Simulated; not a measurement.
# Phonon-limited resistivity of HfMo2 in the C11b ordering, part 3 of 4

Wanted: the electron–phonon coupling λ, α²F(ω) and the phonon-limited resistivity of HfMo2 in the C11b ordering, on meshes from cheap to dear.

DFT PBE, scalar-relativistic, plane waves, PAW.

So far. Step 4 (Tight relaxation): The largest force is now 4.9e-4 eV/Å and the largest stress component 0.0075 GPa, small enough for phonons. Step 5 (Phonons by linear response: q 2×2×2, k 6×6×6): Among the solved wavevectors the lowest mode, translations apart, is 65.5 cm⁻¹, so these are real on this k mesh. The relaxed cell has a = 3.224, c = 10.081 Å (conventional setting).

The structure was built from a prototype and need not be the compound's stable phase.

## Step 6: Resistivity: q 2×2×2, k 6×6×6, scattering 8×8×8

A first run on coarse meshes.

input.yaml reads:

```yaml
crystal:
  lattice:
    - [3.2236190802, 0.0, 0.0]
    - [0.0, 3.2236190802, 0.0]
    - [1.6118095401, 1.6118095401, 5.0403094104]
  atoms:
    - { symbol: Hf, position: [0.0, 0.0, 0.0] }
    - { symbol: Mo, position: [0.6790416298, 0.6790416298, 0.6419167403] }
    - { symbol: Mo, position: [0.3209583702, 0.3209583702, 0.3580832597] }
kpoints:
  mp_grid: { grid: [6, 6, 6] }
hamiltonian:
  xc: pbe
scf:
  occupations: { method: methfessel_paxton, width: 0.2 }
output:
  eigenvalues: true
phonons:
  method: dfpt
  qmesh: [2, 2, 2]
  temperatures: { t_max: 1000, t_step: 50 }
  qpath:
    path:
      - [[0.0, 0.0, 0.0], [0.5, 0.5, 0.5], [0.5, 0.5, 0.75], [0.5, 0.0, 0.5], [0.0, 0.0, 0.0], [0.0, 0.0, 0.5], [0.44886915, 0.0, 0.72443457]]
      - [[0.55113085, 0.0, 0.27556543], [0.0, 0.0, 0.0]]
      - [[0.5, 0.5, 0.5], [0.55113085, 0.44886915, 0.5]]
      - [[0.44886915, 0.44886915, 0.94886915], [0.0, 0.0, 0.5]]
    npoints: 10
  electrical_resistivity:
    mesh: [8, 8, 8]
    temperatures: [20.0, 50.0, 77.0, 100.0, 150.0, 200.0, 300.0, 400.0, 600.0, 800.0]
  electron_occupations: "off"
```

The run is started by

```bash
> dft run input.yaml --threads 4 --pin off --max-ram 8192MiB --backend cpu --events-out ev --progress --plain --runs-dir out
```

Numbers of over 12 decimals in the logs are rounded to 6 here.

The program printed:

```text
[...]
Crystal: 3 atoms, lattice volume = 52.377 Å³
Basis set: ecut = 420 eV, 1005 PW (Γ), exchange–correlation on 80×80×80 points (8 copies of the dense FFT grid, shifted against one another)
Bands: 33, of which v1, the nominal top of the filled ones, is band 27 counted from 1 (26 counted from 0)
Symmetry: 16 space group operations
k-points: 30 of 216
[...]
SCF iter   1: F=—  HF=-25633.755036 eV  |F-HF|=—  |Δ(HF+E_count)|=         —  Δρ=9.64e-3  dr2=2.02e-1  ethr=1.77e-3  ⟨swp⟩=4.7  Hψ=3223  notcnv=0
[...]
SCF iter  10: F=-25633.727805 eV  HF=-25633.727805 eV  |F-HF|=1.46e-11  |Δ(HF+E_count)|=  7.28e-11  S|Δr|=    0.00e0  Δρ=1.10e-7  dr2=5.78e-12  ethr=1.00e-12  ⟨swp⟩=7.7  Hψ=5291  notcnv=0
SCF 1 converged in 10 iterations: F = -25633.727805 eV  dr2 = 5.78e-12
[...]
SCF iter   3: F=-25633.727805 eV  HF=-25633.727805 eV  |F-HF|=1.46e-11  |Δ(HF+E_count)|=  7.28e-12  S|Δr|=    0.00e0  Δρ=1.36e-7  dr2=6.57e-12  ethr=1.00e-12  ⟨swp⟩=4.1  Hψ=2595  notcnv=0
SCF 2 converged in 3 iterations: F = -25633.727805 eV  dr2 = 6.57e-12
[...]
SCF iter   1: F=—  HF=-25633.755036 eV  |F-HF|=—  |Δ(HF+E_count)|=         —  Δρ=9.64e-3  dr2=2.02e-1  ethr=1.77e-3  ⟨swp⟩=4.7  Hψ=3223  notcnv=0
[...]
SCF iter  10: F=-25633.727805 eV  HF=-25633.727805 eV  |F-HF|=7.28e-12  |Δ(HF+E_count)|=  7.28e-11  S|Δr|=    0.00e0  Δρ=1.10e-7  dr2=5.78e-12  ethr=1.00e-12  ⟨swp⟩=2.2  Hψ=3161  notcnv=0
SCF 3 converged in 10 iterations: F = -25633.727805 eV  dr2 = 5.78e-12
[...]
SCF converged after 10 iterations
[...]
Free energy (F): -25633.727805 eV
[...]
Internal energy: -25633.723767 eV  (E = F + TS)
E sigma→0 (E₀):  -25633.726796 eV
Entropy (-TS):   -0.004039 eV (-1.346 meV/atom)
Fermi energy:    20.577324 eV
[...]
--- Band table (eV; the first three rows and the last of 30) ---
  k-point 0: bands = [... 23 lower, 18.5995, 20.2526, 20.2551, 20.2551, 21.9382, 21.9382, 23.3644, 23.7107, ... 2 higher]
  k-point 1: bands = [... 23 lower, 19.0166, 20.2510, 20.2510, 20.3017, 21.6049, 21.6049, 23.0226, 23.3830, ... 2 higher]
  k-point 2: bands = [... 23 lower, 19.9268, 20.2530, 20.2530, 20.4104, 21.1492, 21.1492, 22.1547, 23.1364, ... 2 higher]
  k-point 29: bands = [... 23 lower, 18.8656, 18.8974, 19.4016, 21.3341, 22.2504, 22.8227, 23.3713, 23.3928, ... 2 higher]
[...]
ASR residual: 2.077e-5 → 0.000e0 eV/Å²; symmetrization residual: 1.864e-7 eV/Å²
  ASR residual per site (eV/Å²): 2.08e-5 1.32e-5 1.32e-5
  Γ frequencies (cm⁻¹): 0.00 0.00 0.00 143.72 143.72 158.84 208.26 208.26 256.90
--- Phonons (arbitrary-q DFPT): 4 irreducible q on the 2×2×2 mesh ---
[...]
interpolated dispersion: 94 rows × 9 modes
[...]
--- Electrical resistivity: potentials and phonons of a 2×2×2 supercell ---
  scattering by harmonic phonons alone, with no dipole-dipole term; scattering by other electrons, impurities, surfaces and spin disorder is left out, and so is spin–orbit coupling
  the resistivity is that of a variational response, whose dependence on the energy is improved iteratively
  at the Fermi level of each mesh (of a tensor a third of its trace):
           mesh   spin    states/(eV spin)  plasma energy (eV)         λ      λ_tr    ħω_log (meV)
          8×8×8                     0.9603              5.9435    0.2932    0.2689          17.602
          4×4×4                     0.8697              4.4686    0.2556    0.2335          17.553
  resistivity on the deck's mesh, µΩ·cm:
     T (K)       trace/3  mesh converged            xx            yy            zz    lowest order   relaxation time
     20.00     1.0831e-2              no     7.5354e-3     7.5354e-3     1.7423e-2       2.0880e-2         1.5428e-2
     50.00     3.8704e-1              no     2.8967e-1     2.8967e-1     5.8178e-1       5.0234e-1         4.2636e-1
     77.00      1.2273e0              no     9.2076e-1     9.2076e-1      1.8403e0        1.4028e0          1.3292e0
    100.00      2.0962e0              no      1.5718e0      1.5718e0      3.1450e0        2.2796e0          2.2654e0
    150.00      4.0185e0              no      3.0118e0      3.0118e0      6.0321e0        4.2031e0          4.3372e0
    200.00      5.8620e0              no      4.3926e0      4.3926e0      8.8007e0        6.0744e0          6.3221e0
    300.00      9.4148e0              no      7.0498e0      7.0498e0      1.4145e1        9.7381e0          1.0144e1
    400.00      1.2924e1              no      9.6671e0      9.6671e0      1.9438e1        1.3401e1          1.3914e1
    600.00      1.9966e1              no      1.4901e1      1.4901e1      3.0097e1        2.0911e1          2.1474e1
    800.00      2.7099e1              no      2.0182e1      2.0182e1      4.0932e1        2.8813e1          2.9122e1
  mean free path at 20 K (of a tensor a third of its trace): 14419 nm by what each carries, 9394 by the Fermi surface alone
  Hall coefficient in a weak field at 20 K (a third of the trace): 3.764e-10 m³/C (how far it moves between the two finest meshes is not known); by each state's relaxation time: 4.870e-10 m³/C; by a constant relaxation time: 2.013e-10 m³/C
[...]
the resistivity times a path that all electrons share, by the Fermi surface of the deck's mesh alone (a third of the trace): 9.714e-16 Ω·m²
  not converged in the mesh (λ; λ_tr; the resistivity at 20 K by 178.13 %; the resistivity at 50 K by 96.81 %; the resistivity at 77 K by 71.37 %; the resistivity at 100 K by 64.80 %; the resistivity at 150 K by 62.08 %; the resistivity at 200 K by 63.24 %; the resistivity at 300 K by 64.59 %; the resistivity at 400 K by 65.50 %; the resistivity at 600 K by 63.57 %; the resistivity at 800 K by 62.62 %): between neigh [...]
  vibrations of 8 cells: unjudged by the run; compare a larger repeat
  the changes of the potential over all sites missed a rigid shift's by 0.00 % (the site terms' by 0.02 %)
  between the force constants' wavevectors the phonons are obtained by Fourier interpolation alone: phonons.electron_occupations is off
```

Run time: 82 s. Hardware: 4 threads of Arm Neoverse V2, shared host; peak memory 0.86 GiB; 5.1 min of CPU time.

Numbers from this step:

| Item | Value |
| --- | --- |
| resistivity at 300 K | 9.415 μΩ cm, mean of the axes |
| coupling constant λ | 0.2932 |
| density of states at the Fermi level | 0.9603 states/eV a spin and cell |
| log mean phonon energy ħω_log | 17.6 meV |
| transport coupling constant λ_tr | 0.2636, 0.2636, 0.2797 (xx, yy, zz) |
| Drude plasma energy | 6.478, 6.478, 4.695 eV (xx, yy, zz) |
| resistivity times mean free path | 7.605, 7.605, 13.93 × 10⁻¹⁶ Ω m² (xx, yy, zz) |
| second-moment phonon energy ħω₂ | 19.88 meV, from the broadened α²F curve |

Resistivity, by row:

```tsv
T (K)	ρ_xx (μΩ cm)	ρ_yy	ρ_zz	ρ by Ziman's lowest order, mean	ρ by relaxation times, mean	within 2 % of the coarser mesh
20	0.007535	0.007535	0.01742	0.02088	0.01543	no
50	0.2897	0.2897	0.5818	0.5023	0.4264	no
77	0.9208	0.9208	1.84	1.403	1.329	no
100	1.572	1.572	3.145	2.28	2.265	no
150	3.012	3.012	6.032	4.203	4.337	no
200	4.393	4.393	8.801	6.074	6.322	no
300	7.05	7.05	14.14	9.738	10.14	no
400	9.667	9.667	19.44	13.4	13.91	no
600	14.9	14.9	30.1	20.91	21.47	no
800	20.18	20.18	40.93	28.81	29.12	no
```

By its own test the run is not converged in the mesh. λ = 0.293 and 9.41 μΩ cm at 300 K. The run's own test puts 65 % between its two finest meshes on the component of the resistivity at 300 K that moves most, so it is not converged. By the run's own test λ moves by 13 % between its two finest scattering meshes.

## Step 7: Resistivity: q 2×2×2, k 8×8×8, scattering 12×12×12

The next rung changes the k mesh of the density and its response; the scattering mesh, which samples the Fermi surface.

input.yaml: that of step 6 with these lines changed.

```diff
@@ -10,3 +10,3 @@
 kpoints:
-  mp_grid: { grid: [6, 6, 6] }
+  mp_grid: { grid: [8, 8, 8] }
 hamiltonian:
@@ -29,4 +29,3 @@
   electrical_resistivity:
-    mesh: [8, 8, 8]
+    mesh: [12, 12, 12]
     temperatures: [20.0, 50.0, 77.0, 100.0, 150.0, 200.0, 300.0, 400.0, 600.0, 800.0]
-  electron_occupations: "off"
```

The program printed:

```text
[...]
Crystal: 3 atoms, lattice volume = 52.377 Å³
Basis set: ecut = 420 eV, 1005 PW (Γ), exchange–correlation on 80×80×80 points (8 copies of the dense FFT grid, shifted against one another)
Bands: 33, of which v1, the nominal top of the filled ones, is band 27 counted from 1 (26 counted from 0)
Symmetry: 16 space group operations
k-points: 59 of 512
[...]
400.00      1.3537e1              no      8.1508e0      8.1508e0      2.4309e1        1.3887e1          1.4402e1
    600.00      2.0817e1              no      1.2604e1      1.2604e1      3.7244e1        2.1603e1          2.2138e1
    800.00      2.8149e1              no      1.7172e1      1.7172e1      5.0104e1        2.9734e1          2.9929e1
[...]
vibrations of 8 cells: unjudged by the run; compare a larger repeat
[...]
[key lines of the parts left out:]
SCF converged after 10 iterations
Free energy (F): -25633.756894 eV
Fermi energy:    20.585391 eV
```

Elapsed: 2.8 min, on 4 threads; peak memory 1.2 GiB; 11 min of CPU time.

Numbers from this step:

| Quantity | Value |
| --- | --- |
| zero point energy | 0.09339 eV/cell |
| highest frequency, solved or plainly interpolated | 269.7 cm⁻¹ |
| Debye temperature (second moment) | 324 K |
| resistivity at 300 K | 9.891 μΩ cm, mean of the axes |
| coupling constant λ | 0.2711 |
| density of states at the Fermi level | 0.958 states/eV a spin and cell |
| log mean phonon energy ħω_log | 17.9 meV |
| transport coupling constant λ_tr | 0.2474, 0.2474, 0.2505 (xx, yy, zz) |
| Drude plasma energy | 6.846, 6.846, 3.98 eV (xx, yy, zz) |
| resistivity times mean free path | 6.782, 6.782, 19.42 × 10⁻¹⁶ Ω m² (xx, yy, zz) |
| second-moment phonon energy ħω₂ | 20.44 meV, from the broadened α²F curve |

By its own test the run is not converged in the mesh. λ = 0.271 and 9.89 μΩ cm at 300 K, against 0.293 and 9.41 in the run with q 2×2×2, k 6×6×6, scattering 8×8×8 (-7.5 % and +5.1 %). The run's own test puts 32 % between its two finest meshes on the component of the resistivity at 300 K that moves most, more than that change. By the run's own test λ moves by 8 % between its two finest scattering meshes.

## Step 8: Electron–phonon run: phonons taken to their low-smearing limit

The phonons between the solved wavevectors can be interpolated plainly or with the electrons' self-energy, which keeps Kohn anomalies.

input.yaml: that of step 7 with these lines changed.

```diff
@@ -31 +31,2 @@
     temperatures: [20.0, 50.0, 77.0, 100.0, 150.0, 200.0, 300.0, 400.0, 600.0, 800.0]
+  electron_occupations: {}
```

The program printed:

```text
[...]
Crystal: 3 atoms, lattice volume = 52.377 Å³
Basis set: ecut = 420 eV, 1005 PW (Γ), exchange–correlation on 80×80×80 points (8 copies of the dense FFT grid, shifted against one another)
Bands: 33, of which v1, the nominal top of the filled ones, is band 27 counted from 1 (26 counted from 0)
Symmetry: 16 space group operations
k-points: 59 of 512
[...]
SCF iter   1: F=—  HF=-25633.782381 eV  |F-HF|=—  |Δ(HF+E_count)|=         —  Δρ=9.62e-3  dr2=1.91e-1  ethr=1.77e-3  ⟨swp⟩=4.7  Hψ=6352  notcnv=0
[...]
SCF iter  10: F=-25633.756894 eV  HF=-25633.756894 eV  |F-HF|=3.64e-12  |Δ(HF+E_count)|=  9.82e-11  S|Δr|=    0.00e0  Δρ=1.18e-7  dr2=6.43e-12  ethr=1.00e-12  ⟨swp⟩=7.9  Hψ=10680  notcnv=0
SCF 1 converged in 10 iterations: F = -25633.756894 eV  dr2 = 6.43e-12
[...]
SCF iter   3: F=-25633.756894 eV  HF=-25633.756894 eV  |F-HF|=2.18e-11  |Δ(HF+E_count)|=    0.00e0  S|Δr|=    0.00e0  Δρ=1.26e-7  dr2=6.52e-12  ethr=1.00e-12  ⟨swp⟩=4.3  Hψ=5378  notcnv=0
SCF 2 converged in 3 iterations: F = -25633.756894 eV  dr2 = 6.52e-12
[...]
SCF iter   1: F=—  HF=-25633.782381 eV  |F-HF|=—  |Δ(HF+E_count)|=         —  Δρ=9.62e-3  dr2=1.91e-1  ethr=1.77e-3  ⟨swp⟩=4.7  Hψ=6352  notcnv=0
[...]
SCF iter  10: F=-25633.756894 eV  HF=-25633.756894 eV  |F-HF|=7.28e-12  |Δ(HF+E_count)|=  9.82e-11  S|Δr|=    0.00e0  Δρ=1.18e-7  dr2=6.43e-12  ethr=1.00e-12  ⟨swp⟩=2.1  Hψ=6134  notcnv=0
SCF 3 converged in 10 iterations: F = -25633.756894 eV  dr2 = 6.43e-12
[...]
SCF converged after 10 iterations
[...]
Free energy (F): -25633.756894 eV
[...]
Internal energy: -25633.761047 eV  (E = F + TS)
E sigma→0 (E₀):  -25633.757933 eV
Entropy (-TS):   0.004152 eV (1.384 meV/atom)
Fermi energy:    20.585391 eV
[...]
--- Band table (eV; the first three rows and the last of 59) ---
  k-point 0: bands = [... 23 lower, 18.6024, 20.2499, 20.2540, 20.2540, 21.9372, 21.9372, 23.3657, 23.7065, ... 2 higher]
  k-point 1: bands = [... 23 lower, 18.8497, 20.2513, 20.2513, 20.2782, 21.7264, 21.7264, 23.1696, 23.4808, ... 2 higher]
  k-point 2: bands = [... 23 lower, 19.4378, 20.2488, 20.2488, 20.3512, 21.3548, 21.3548, 22.6371, 23.2250, ... 2 higher]
  k-point 58: bands = [... 23 lower, 18.9902, 19.1085, 19.1085, 21.8077, 21.8077, 22.8139, 23.3706, 23.3919, ... 2 higher]
[...]
ASR residual: 2.309e-5 → 0.000e0 eV/Å²; symmetrization residual: 1.597e-7 eV/Å²
  ASR residual per site (eV/Å²): 2.31e-5 1.89e-5 1.89e-5
  Γ frequencies (cm⁻¹): 0.00 0.00 0.00 146.19 146.19 177.27 216.31 216.31 269.73
--- Phonons (arbitrary-q DFPT): 4 irreducible q on the 2×2×2 mesh ---
[...]
interpolated dispersion: 94 rows × 9 modes
[...]
--- Electrical resistivity: potentials and phonons of a 2×2×2 supercell, these at fermi_dirac 0.1 eV ---
[...]
at the Fermi level of each mesh (of a tensor a third of its trace):
[...]
12×12×12                     0.9580              6.0433    0.2795    0.2586          17.732
          6×6×6                     1.0087              5.8671    0.3018    0.2903          17.965
          3×3×3                     1.1525              5.5865    0.3844    0.3673          19.200
  resistivity on the deck's mesh, µΩ·cm:
[...]
20.00     1.2796e-2              no     6.9572e-3     6.9572e-3     2.4473e-2       2.3843e-2         1.6656e-2
     50.00     4.3730e-1              no     2.6045e-1     2.6045e-1     7.9100e-1       5.6113e-1         4.6860e-1
     77.00      1.3613e0              no     8.1891e-1     8.1891e-1      2.4460e0        1.5411e0          1.4394e0
    100.00      2.3147e0              no      1.3941e0      1.3941e0      4.1559e0        2.4937e0          2.4448e0
    150.00      4.4256e0              no      2.6669e0      2.6669e0      7.9428e0        4.5826e0          4.6745e0
    200.00      6.4455e0              no      3.8864e0      3.8864e0      1.1564e1        6.6074e0          6.8079e0
    300.00      1.0310e1              no      6.2250e0      6.2250e0      1.8481e1        1.0538e1          1.0889e1
    400.00      1.4094e1              no      8.5247e0      8.5247e0      2.5234e1        1.4441e1          1.4883e1
    600.00      2.1651e1              no      1.3166e1      1.3166e1      3.8622e1        2.2444e1          2.2856e1
    800.00      2.9257e1              no      1.7923e1      1.7923e1      5.1924e1        3.0879e1          3.0881e1
[...]
vibrations of 8 cells: unjudged by the run; compare a larger repeat
[...]
the phonons at fermi_dirac 0.1 eV with the self-energy from electron–hole pairs on 8×8×8 points, each step in 3 parts for a fine mesh, relative to a high Fermi–Dirac smearing of 2.071 eV (with one as wide about the Fermi level of the force constants' own smearing, their change differs by 3.2 % of the smaller change): λ moves by +3.2 % from that by Fourier interpolation alone
  a lower smearing would change λ by some 0.8 %
  in so small a supercell or q mesh the phonons are by default obtained by Fourier interpolation alone: there the self-energy can move λ far in the wrong direction with every check passed
```

Elapsed: 4.5 min, on 4 threads; peak memory 2.2 GiB.

Numbers from this step:

```yaml
resistivity_at_300_k: 10.31 μΩ cm, mean of the axes
coupling_constant_lambda: 0.2795
log_mean_phonon_energy_omega_log: 17.73 meV
transport_coupling_constant_lambda_tr: 0.2582, 0.2582, 0.2596 (xx, yy, zz)
second_moment_phonon_energy_omega: 20.13 meV, from the broadened α²F curve
```

Some points of the scattering mesh along the symmetry lines, up to three branches each (those of largest λ), at most 39 rows; the frequencies are those of the scattering step, which can differ from the solved and plainly interpolated ones; single rows converge slowly. Mode couplings:

```tsv
q1	q2	q3	branch	ħω (meV)	λ_q	half width (meV)
0.4167	0.4167	0.4167	2	16.38	0.0634	0.0512
0.4167	0.4167	0.4167	4	23.59	0.0613	0.103
0.4167	0.4167	0.4167	6	25.01	0.052	0.0979
0.5	0.1667	0.5833	1	13.77	0.0534	0.0305
0.5	0.1667	0.5833	5	21.94	0.0331	0.0479
0.5	0.1667	0.5833	7	23.47	0.0355	0.0589
0.1667	0	0.1667	1	5.18	0.14	0.0113
0.1667	0	0.1667	2	6	0.0456	0.00494
0.1667	0	0.1667	6	20.34	0.0393	0.0489
0	0	0.3333	1	6.78	0.0551	0.00763
0	0	0.3333	6	20.6	0.0692	0.0883
0	0	0.3333	9	32.44	0.0954	0.302
0	0	0.5	1	8.82	0.0461	0.0108
0	0	0.5	5	17.69	0.0608	0.0572
0	0	0.5	9	31.75	0.115	0.35
```

By its own test the run is not converged in the mesh. λ = 0.280 and 10.3 μΩ cm at 300 K, against 0.293 and 9.41 in the run with q 2×2×2, k 6×6×6, scattering 8×8×8 (-4.7 % and +9.5 %). The run's own test puts 31 % between its two finest meshes on the component of the resistivity at 300 K that moves most, more than that change. Other meshes differ between these two runs as well, so not all of this comes from the named setting.

(Part 3 of 4 ends here.)

[Logs are printed without paths, hosts, clocks, repeated set-up lines and the standing remarks that a program may print on its own settings, such as how far it seeks lower states.]

[Hosts, paths, dates, database ids (printed as entryN), source tags and the programs' standing remarks are cut or masked in the printed files.]
